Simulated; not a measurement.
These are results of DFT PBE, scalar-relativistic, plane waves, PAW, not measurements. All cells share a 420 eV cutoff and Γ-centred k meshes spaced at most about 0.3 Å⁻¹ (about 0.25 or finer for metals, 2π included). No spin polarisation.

Each guess is relaxed in cell and atoms at zero pressure, on a coarse mesh first where it starts far from rest and then on a converged one. The steps can't lower the symmetry of the start, but it can rise. Energies are static (0 K, no zero-point motion).

Two unrelaxed guesses for In2SbSe3:

A.

```
In Sb Se
1.0
     4.38518    0.00000    0.00000
     0.00000    4.38518    0.00000
     0.00000    0.00000    8.77742
In Sb Se
2 1 3
Direct
  0.00000 0.50000 0.00000
  0.50000 0.00000 0.00000
  0.50000 0.50000 0.00000
  0.50000 0.50000 0.24906
  0.50000 0.50000 0.75094
  0.00000 0.00000 0.50000
```

B.

```
In Sb Se
1.0
     3.21834    1.85811    5.09187
    -3.21834    1.85811    5.09187
     0.00000   -3.71621    5.09187
In Sb Se
2 1 3
Direct
  0.62569 0.62569 0.62569
  0.37431 0.37431 0.37431
  0.00000 0.00000 0.00000
  0.00000 0.50000 0.00000
  0.50000 0.00000 0.00000
  0.00000 0.00000 0.50000
```

**Question.** Do they relax into the same structure? If not, which is lower?

**Answer.** No. B ends lower, by 0.60 eV/atom. A: P4/mmm at 28.1 Å³/atom → P4/mmm at 47.6 Å³/atom; B: R-3m at 30.4 Å³/atom → R-3m at 26.7 Å³/atom. The shortest distance is 2.44 Å (Se–Se) in the end of A and 3.04 Å (Se–Se) in the end of B. The end of A holds Se–Se pairs (shortest 2.44 Å); in the end of B the shortest Se–Se distance is 3.04 Å. End of A. Conventional cell: a = 6.123 Å, c = 7.624 Å. In has 2 Sb at 3.06 Å, 4 Se at 4.01 Å, 4 In at 4.33 Å and 4 Se at 4.89 Å; Sb has 2 Se at 2.59 Å and 4 In at 3.06 Å; around Se on a site of symmetry 4mm lie 1 Se at 2.44 Å, 1 Sb at 2.59 Å, 4 In at 4.01 Å and 4 Se at 4.50 Å; 1 more site not described. End of B. Conventional cell: a = 6.082 Å, c = 14.993 Å. In is surrounded by 1 In at 3.47 Å, 9 Se at 3.50–3.71 Å, 3 Sb at 3.59 Å and 3 In at 3.83 Å; Sb is surrounded by 6 Se at 3.05 Å and 6 In at 3.59 Å; around Se lie 4 Se at 3.04 Å, 2 Sb at 3.05 Å and 6 In at 3.50–3.71 Å.

Ends held by symmetry can be saddle points. Neither end is the lowest form computed: that has space group Pmc2_1 (No. 26) and lies 0.48 eV/atom below the better end. Even the lowest of the cells shown lies +0.13 eV/atom against the elements. These runs have no spin–orbit coupling, which can matter for Sb. In R-3m, P4/mmm an odd number of electrons in the primitive cell allows no gap without spin; a larger cell or a magnetic state could open one. Some structure types and database cells were kept out of the candidates from the start, so a known form may be missing.
